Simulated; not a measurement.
## CaIn2P2 single point

input.yaml

```yaml
crystal:
  lattice:
    - [4.063642, 0.0, 0.0]
    - [-2.031821, 3.519221, 0.0]
    - [0.0, 0.0, 17.364669]
  atoms:
    - { symbol: In, position: [0.33333, 0.66667, 0.17198] }
    - { symbol: In, position: [0.66667, 0.33333, 0.67198] }
    - { symbol: In, position: [0.33333, 0.66667, 0.32802] }
    - { symbol: In, position: [0.66667, 0.33333, 0.82802] }
    - { symbol: P, position: [0.33333, 0.66667, 0.60362] }
    - { symbol: P, position: [0.66667, 0.33333, 0.10362] }
    - { symbol: P, position: [0.33333, 0.66667, 0.89638] }
    - { symbol: P, position: [0.66667, 0.33333, 0.39638] }
    - { symbol: Ca, position: [0.0, 0.0, 0.0] }
    - { symbol: Ca, position: [0.0, 0.0, 0.5] }
  symmetry: { tolerance: 0.0003 }
kpoints:
  mp_grid: { grid: [7, 7, 2], shift: [0, 0, 0] }
  band_path:
    path:
      - [0.0, 0.0, 0.0]
      - [0.5, 0.0, 0.0]
      - [0.33333333, 0.33333333, 0.0]
      - [0.0, 0.0, 0.0]
      - [0.0, 0.0, 0.5]
      - [0.5, 0.0, 0.5]
      - [0.33333333, 0.33333333, 0.5]
      - [0.0, 0.0, 0.5]
      - [0.5, 0.0, 0.5]
      - [0.5, 0.0, 0.0]
      - [0.33333333, 0.33333333, 0.5]
    npoints: 6
magnetization:
  spin_polarized: false
scf:
  occupations: { method: fermi_dirac, width: 0.0254 }
  lower_state_search: "off"
  max_iter: 200
hamiltonian:
  pseudopotentials: { kind: paw }
  xc: pbe
basis:
  ecutwfc: 420
  fft_grid_basis: typed
output:
  forces: true
  stress: true
  eigenvalues: true
  bader: true
  populations: true
  elf: true
  write_potential: true
  volumetric_format: npy
  dos:
    e_range: [-12, 8]
    de: 0.05
    projected: { site_lists: { Ca: [Ca], In: [In], P: [P] } }
checkpoint:
  read: saved_state
```

The saved state is an earlier solution for the same cell, perhaps on another mesh. 

Excerpt of what it printed:

```
SCF iter   1: F=—  Δρ=5.25e-4  dr2=1.25e-3
SCF iter   2: F=—  Δρ=2.71e-4  dr2=2.89e-4
SCF iter   3: F=—  Δρ=5.70e-5  dr2=1.10e-5
SCF iter   4: F=—  Δρ=1.69e-5  dr2=1.63e-6
SCF iter   5: F=—  Δρ=5.10e-6  dr2=1.14e-7
SCF iter   6: F=-29053.9047 eV  Δρ=2.09e-6  dr2=1.86e-8
Free energy (F): -29053.9047 eV
Harris-Foulkes:  -29053.9047 eV  (|F-HF|=4.36e-9)
Internal energy: -29053.9047 eV  (E = F + TS)
E sigma→0 (E₀):  -29053.9047 eV
Entropy (-TS):    0.0000 eV (-0.000 meV/atom)
Fermi energy:    8.6029 eV
--- Per-component energies (eV) ---
  E_band       = -441.8166
  E_kinetic    = 1808.9754
  E_local      = -6850.6606  (includes V_loc(G=0)·N_el)
  E_nonlocal   = 1730.8158
  E_hartree    = 2613.4558
  E_xc         = -1383.4427
  E_vxc        = -985.0634  (∫ρ·V_xc dr)
  E_paw        = -20613.8227  (= ΣΔE_a)
  E_vpaw       = -1372.7925  (= ΣTr[D̂ρ^β])
  E_aug_tail   = 0.0001  (compensation charges beyond the density's cutoff)
  E_ewald      = -6359.2258
  E_smearing   =  0.0000  (= −TS)
--- Stress (GPa, compression-positive) ---
        0.4398       0.0000       0.0000
        0.0000       0.4398       0.0000
        0.0000       0.0000       2.3590
  P = ⅓ Tr σ = 1.0796 GPa (10.796 kbar)
--- Bader charges: 10 sites ---
  site symbol  charge [e]  shift [e]
     0     In      0.6064     0.0016
     1     In      0.6064     0.0016
     2     In      0.6064     0.0016
     3     In      0.6064     0.0016
     4      P     -1.3100     0.0015
     5      P     -1.3101     0.0015
     6      P     -1.3100     0.0015
     7      P     -1.3101     0.0015
     8     Ca      1.4073     0.0001
     9     Ca      1.4073     0.0001
```

Origin: a known structure type with other elements, at an estimated volume, so it need not be a known compound.

Timing: the run behind this (10 atoms in its input) needed 97 s of wall time on one thread (processor not recorded). The program was a development build.
